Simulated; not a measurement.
Computed with DFT PBE, scalar-relativistic, plane waves, PAW. All cells share a 420 eV cutoff and Γ-centred k meshes spaced about 0.3 Å⁻¹ or finer (0.25 for metals, 2π included). No spin polarisation.

Relaxed structures of Cd3SnS4, with energies over the first row. Coordination counts S atoms around Cd and Sn (those within 1.25 times the shortest such distance or 1.15 times the sum of covalent radii).

| # | form | sites | V (Å³/atom) | coordination | ΔE (meV/atom) |
| --- | --- | --- | --- | --- | --- |
| 1 | I4/mmm | Cd 2b, 4d; Sn 2a; S 4c, 4e | 21.7 | Cd 6, Sn 6 | 0 |
| 2 | Pmmm | Cd 2t, 1c; Sn 1a; S 1g, 2s, 1e | 21.7 | Cd 6, Sn 6 | 2 |
| 3 | Pm-3m | Cd 3d; Sn 1b; S 1a, 3c | 21.7 | Cd 6, Sn 6 | 4 |
| 4 | P4/mmm | Cd 2h, 1b; Sn 1a; S 2g, 1c, 1d | 21.8 | Cd 6, Sn 6 | 5 |
| 5 | P-6m2 | Cd 2i, 1a; Sn 1b; S 2g, 1e, 1f | 26.1 | Cd 5, Sn 5 | 17 |

A further structure, relaxed alike:

```xyz
8
Lattice="-3.0438 3.0438 6.0492 3.0438 -3.0438 6.0492 3.0438 3.0438 -6.0492" Properties=species:S:1:pos:R:3 pbc="T T T"
Cd    3.0438    0.0000    3.0246
Cd    0.0000    0.0000    6.0492
Cd    0.0000    3.0438    3.0246
Sn    0.0000    0.0000    0.0000
S     1.6202    1.6202   -1.6000
S     1.4236    1.4236    4.4492
S     1.4236   -1.4236    7.6492
S    -1.4236    1.4236    7.6492
```

Task: Place it among the others.

Result: It is the lowest, 29 meV/atom below row 1, with space group I-42m (No. 121) and 28.0 Å³/atom. Counting S atoms around Cd and Sn, this cell has Cd 4, Sn 4 and row 1 has Cd 6, Sn 6. Around Cd on a site of symmetry -4 lie 4 S at 2.58 Å; Cd on a site of symmetry -42m has 4 S at 2.57 Å; Sn has 4 S at 2.79 Å; S is surrounded by 3 Cd at 2.57–2.58 Å and 1 Sn at 2.79 Å.

The k mesh leaves some 4 meV/atom of noise in the energy of each metallic cell. With atoms moved at random, row 1 and the further cell came back. Row 2, row 3, row 4 and row 5 had no clear such test and can be saddle points. Some structure types and database cells were kept out of the candidates from the start, so a known form may be missing.

Wall-clock times, where recorded: PBE cell relaxation (6 runs, 8 atoms), 1.9 to 8 min each on one thread; PBE phonon run, 30 min on 3 threads. They ran on Intel Xeon at 2.5 GHz (Skylake/Cascade Lake). Launch command of the longest: `dft run input.yaml --threads 3 --pin off --max-ram 7680MiB --backend cpu --events-out ev --progress --plain --runs-dir out`. The times give a sense of scale, and aren't a controlled comparison. The hosts were shared, and the program was a development build.
